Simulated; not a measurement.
BaHg2, settings compared

Launch command:

```bash
dft run input.yaml --threads 1 --pin off --max-ram 2560MiB --backend cpu --events-out ev --progress --plain --runs-dir out
```

input.yaml:

```yaml
crystal:
  lattice:
    - [3.710492, 0.0, 0.0]
    - [-1.855246, 3.213384, 0.0]
    - [0.0, 0.0, 14.435038]
  atoms:
    - { symbol: Ba, position: [0.33333, 0.66667, 0.25] }
    - { symbol: Ba, position: [0.66666, 0.33333, 0.75] }
    - { symbol: Hg, position: [0.33333, 0.66667, 0.629] }
    - { symbol: Hg, position: [0.66666, 0.33333, 0.129] }
    - { symbol: Hg, position: [0.33333, 0.66667, 0.871] }
    - { symbol: Hg, position: [0.66667, 0.33334, 0.371] }
  symmetry: { tolerance: 0.0003 }
kpoints:
  mp_grid: { grid: [6, 6, 2], shift: [0, 0, 0] }
magnetization:
  spin_polarized: false
scf:
  occupations: { method: fermi_dirac }
hamiltonian:
  pseudopotentials: { kind: paw }
  xc: pbe
basis:
  ecutwfc: 420
output:
  forces: true
  stress: true
  eigenvalues: true
relax:
  max_steps: 40
  cell: {}
```

Origin of the cell: a known structure type with other elements, at an estimated volume, so it need not be a known compound.

The smearing width isn't typed, so it takes its default of 0.1 eV.

Output of this run (shortened):

```
SCF iter   1: F=—  HF=-67145.398197 eV  Δρ=3.75e-3  dr2=4.13e-2  defer=1
SCF iter   2: F=—  HF=-67145.395368 eV  Δρ=2.48e-3  dr2=1.02e-2  defer=9
SCF iter   3: F=—  HF=-67145.394597 eV  Δρ=1.70e-3  dr2=5.64e-3  defer=9
SCF iter   4: F=—  HF=-67145.393146 eV  Δρ=2.46e-4  dr2=2.16e-4  defer=9
SCF iter   5: F=—  HF=-67145.393147 eV  Δρ=6.74e-5  dr2=1.03e-5  defer=9
SCF iter   6: F=—  HF=-67145.393135 eV  Δρ=2.24e-5  dr2=1.54e-6  defer=9
SCF iter   7: F=—  HF=-67145.393135 eV  Δρ=6.93e-6  dr2=1.36e-7  defer=9
SCF iter   8: F=-67145.393135 eV  HF=-67145.393135 eV  Δρ=1.70e-6  dr2=1.17e-8
relax step   1: F+E_penalty+E_count = -67145.393135 eV  Δ(F+E_penalty+E_count) = +0.000e0 eV  max|allowed force component| = 5.330e0 eV/Å  Δτ_max = 0.0000 Å  P = +29.714 GPa  Ω = 172.112 Å³ […]
relax step   2: F+E_penalty+E_count = -67150.926410 eV  Δ(F+E_penalty+E_count) = -5.533e0 eV  max|allowed force component| = 2.565e0 eV/Å  Δτ_max = 0.1950 Å  P = +12.333 GPa  Ω = 192.194 Å³ […]
relax step   3: F+E_penalty+E_count = -67152.986046 eV  Δ(F+E_penalty+E_count) = -2.060e0 eV  max|allowed force component| = 1.321e0 eV/Å  Δτ_max = 0.1946 Å  P = +5.335 GPa  Ω = 201.589 Å³  e […]
relax step   4: F+E_penalty+E_count = -67153.917241 eV  Δ(F+E_penalty+E_count) = -9.312e-1 eV  max|allowed force component| = 7.627e-1 eV/Å  Δτ_max = 0.1438 Å  P = +1.755 GPa  Ω = 215.196 Å³ […]
relax step   5: F+E_penalty+E_count = -67154.429981 eV  Δ(F+E_penalty+E_count) = -5.127e-1 eV  max|allowed force component| = 3.826e-1 eV/Å  Δτ_max = 0.1948 Å  P = +0.444 GPa  Ω = 214.815 Å³ […]
[… 9 lines left out …]
relax step  15: F+E_penalty+E_count = -67155.181472 eV  Δ(F+E_penalty+E_count) = -8.521e-4 eV  max|allowed force component| = 8.938e-4 eV/Å  Δτ_max = 0.0102 Å  P = -0.003 GPa  Ω = 230.141 Å³ […]
relax step  16: F+E_penalty+E_count = -67155.189515 eV  Δ(F+E_penalty+E_count) = -8.043e-3 eV  max|allowed force component| = 1.278e-3 eV/Å  Δτ_max = 0.0000 Å  P = +0.074 GPa  Ω = 230.141 Å³  stress off target by 1.19e-1 GPa […]
relax step  17: F+E_penalty+E_count = -67155.190428 eV  Δ(F+E_penalty+E_count) = -9.131e-4 eV  max|allowed force component| = 2.582e-3 eV/Å  Δτ_max = 0.0063 Å  P = +0.023 GPa  Ω = 230.995 Å³ […]
relax step  18: F+E_penalty+E_count = -67155.190478 eV  Δ(F+E_penalty+E_count) = -4.990e-5 eV  max|allowed force component| = 2.915e-3 eV/Å  Δτ_max = 0.0063 Å  P = -0.003 GPa  Ω = 231.409 Å³ […]
relax step  19: F+E_penalty+E_count = -67155.190599 eV  Δ(F+E_penalty+E_count) = -1.211e-4 eV  max|allowed force component| = 2.910e-3 eV/Å  Δτ_max = 0.0000 Å  P = -0.004 GPa  Ω = 231.409 Å³  stress off target by 9.16e-3 GPa […]
SCF 19 converged in 6 iterations: F = -67155.190599 eV  dr2 = 4.85e-11
basis re-selected at this cell: Δ(F+E_penalty+E_count) = -1.211e-4 eV, ΔP = -0.001 GPa vs the last step (what re-selecting the basis moved, of the pressure what is left beyond the Pulay corre […]
SCF converged after 6 iterations
Free energy (F): -67155.190599 eV
Harris-Foulkes:  -67155.190599 eV  (|F-HF|=4.37e-11)
Internal energy: -67155.056735 eV  (E = F + TS)
E sigma→0 (E₀):  -67155.123667 eV
Entropy (-TS):   -0.133864 eV (-22.311 meV/atom)
Fermi energy:    9.109585 eV
--- Per-component energies (eV) ---
  E_band       = -2148.374994
  E_kinetic    = 2753.952348
  E_local      = -15155.362633  (includes V_loc(G=0)·N_el)
  E_nonlocal   = 399.362358
  E_hartree    = 6508.350019
  E_xc         = -1218.612418
  E_vxc        = -1321.101642  (∫ρ·V_xc dr)
  E_paw        = -50230.038805  (= ΣΔE_a)
  E_vpaw       = -1841.929213  (= ΣTr[D̂ρ^β])
  E_aug_tail   = 0.003717  (compensation charges beyond the density's cutoff)
  E_ewald      = -10212.711320
  E_smearing   = -0.133864  (= −TS)
  Σ components = -67155.190599   (vs F -67155.190599, Δ=0.00e0)
--- Forces (eV/Å), atoms counted from 1 ---
  atom   1  Ba     0.000000     0.000000     0.000000
  atom   2  Ba    -0.000000    -0.000000     0.000000
  atom   3  Hg     0.000000    -0.000000    -0.002910
  atom   4  Hg    -0.000000     0.000000    -0.002910
  atom   5  Hg    -0.000000    -0.000000     0.002910
  atom   6  Hg     0.000000     0.000000     0.002910
  max |Σ_I F_I| component: 6.07e-18 eV/Å
--- Stress (GPa, compression-positive) ---
       -0.000697      -0.000000      -0.000000
        0.000000      -0.000697       0.000000
       -0.000000       0.000000      -0.009156
  P = ⅓ Tr σ = -0.0035 GPa (-0.035 kbar)
--- Relaxed structure (16 steps of the walk, 16 accepted, 3 SCFs on fresh bases) ---
  F+E_penalty+E_count = -67155.190599 eV   max|allowed force component| = 2.910e-3 eV/Å   (the final SCF, on the basis selected at the relaxed cell)
  cell:  # Å, volume = 231.4086 Å³
    - [4.905061, 0.0, 0.0]
    - [-2.452530, 4.247907, 0.0]
    - [0.0, 0.0, 11.106062]
  atoms:
    - { symbol: Ba, position: [0.333333, 0.666667, 0.25] }
    - { symbol: Ba, position: [0.666667, 0.333333, 0.75] }
    - { symbol: Hg, position: [0.333333, 0.666667, 0.567904] }
    - { symbol: Hg, position: [0.666667, 0.333333, 0.067904] }
    - { symbol: Hg, position: [0.333333, 0.666667, 0.932096] }
    - { symbol: Hg, position: [0.666667, 0.333333, 0.432096] }
```

The same input was run again with these changes:

1. `relax.f_tol` default → 0.001; `relax.max_displacement` default → 0.3; `scf.occupations.method` fermi_dirac → cold; `scf.occupations.width` default → 0.001; `accuracy` default → high
2. `crystal.symmetry` { tolerance: 0.0003 } → { detect: false }

```
 run          end  SCF iterations  volume (Å³/atom)  max force component (eV/Å)  gap on mesh (eV)  moment (μB)  ΔE(σ→0) (meV/atom)
base    converged             143             38.57                       0.003              none            –                   0
   1    converged             357             38.60                       0.000              none            –               -1.63
   2  cut by time             207                 –                           –                 –            –                   –
```

Energies are compared only where functional, datasets, charge and starting cell are the same.

Caveats of the base run: no dispersion correction, so spacings can come out too large where layers or molecules are weakly bound; no spin-orbit coupling, though heavy elements are present; the given cell is far from equilibrium, with atoms too close or a volume far off; the k mesh is coarse if the cell is a metal; the relaxation held the start's symmetry, so the end may be a saddle point.

The base run took 3.1 min on 1 thread of Arm Neoverse V2, with other jobs on the host, peak memory 0.54 GiB, from the program's own first density.
